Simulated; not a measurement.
**A trial form of CrWN2**

The calculation used an electronic-structure code, DFT PBE, scalar-relativistic, plane waves, PAW. Cutoff 420 eV, Gaussian smearing, Γ-centred meshes. Cell and atoms relax first on a coarse mesh and then on a finer one. In between, the cell is made exact in the group found at 0.06 Å. In metals the finer mesh still leaves noise of several meV/atom or more. The steps can't lower the symmetry of their start. Collinear spin, starting moments Cr 3.0 μB.

A trial structure of CrWN2 was built thus: random cell by space group and Wyckoff sites (I4/mmm, No. 139). Lengths were set from tabulated atomic sizes, so they are only a guess.

Space group I4/mmm (No. 139). a = 4.927 Å, b = 4.927 Å, c = 4.855 Å, α = 90.00°, β = 90.00°, γ = 90.00°
```
atom  site  symmetry       x       y       z
  Cr    2a     4/mmm  0.0000  0.0000  0.0000
   W    2b     4/mmm  0.0000  0.0000  0.5000
   N    4c      mmm.  0.0000  0.5000  0.0000
```

Energies over the elements count from the elements' standard structures at the same level (N₂ as a molecule), with no fitted energy shifts.

Task: Which structure results?

Result: The symmetry stays I4/mmm (No. 139). The volume per atom shrinks by 20.2 %, from 14.7 to 11.8 Å³. The shortest distance goes from 2.43 Å (Cr–W and N–N) to 2.00 Å (Cr–N and W–N). The ratio c/a of the conventional cell changes by a factor of 1.49. The energy falls by about 1.8 eV/atom (the start's value is from the coarse mesh). Conventional cell: a = 3.999 Å, c = 5.885 Å. Around Cr lie 4 N at 2.00 Å and 6 W at 2.83–2.94 Å; W has 4 N at 2.00 Å and 6 Cr at 2.83–2.94 Å; N is surrounded by 2 Cr at 2.00 Å and 2 W at 2.00 Å.

```cif
data_structure
_symmetry_space_group_name_H-M 'I4/mmm'
_symmetry_Int_Tables_number 139
_cell_length_a 3.9985
_cell_length_b 3.9985
_cell_length_c 5.8845
_cell_angle_alpha 90.000
_cell_angle_beta 90.000
_cell_angle_gamma 90.000
_cell_volume 94.08
loop_
_atom_site_label
_atom_site_type_symbol
_atom_site_symmetry_multiplicity
_atom_site_Wyckoff_symbol
_atom_site_fract_x
_atom_site_fract_y
_atom_site_fract_z
_atom_site_occupancy
Cr1 Cr 2 a 0.00000 0.00000 0.00000 1
W1 W 2 b 0.50000 0.50000 0.00000 1
N1 N 4 c 0.00000 0.50000 0.00000 1
```

Task: How does it come out in energy, and is it a metal?

Result:

| Quantity | Value |
| --- | --- |
| Formation energy | +0.01 eV/atom |
| Gap on the 16×16×16 mesh of the 4-atom cell | 0 eV (a metal) |
| Net moment per atom | 0.45 μB |
| Moment by site | Cr 1.8; W -0.2 μB |

The formation energy is too near zero to say whether this cell lies below the elements.

The last run used collinear spin and Gaussian smearing of 0.10 eV. The k mesh leaves some 4 meV/atom of noise in the energy of each metallic cell. These runs have no spin–orbit coupling, which can matter for W. Another magnetic order may lie lower. A structure relaxed within its symmetry needn't be a true minimum. Another cell of CrWN2 relaxed alike, in P-3m1, lies 0.33 eV/atom lower, so this cell isn't the stable form at this level. Site moments count only spheres around the atoms; the net moment includes the space between them.

Wall times with 4 atoms in the input, where recorded: PBE single point, 6 s; PBE cell relaxation (3 runs), 55 s to 3.4 min each. They ran on one thread of Arm Neoverse V2. Launch command: `dft run input.yaml --threads 1 --pin off --max-ram 2560MiB --backend cpu --events-out ev --progress --plain --runs-dir out`. The times give a sense of scale, and aren't a controlled comparison. The hosts were shared, and the program was a development build.
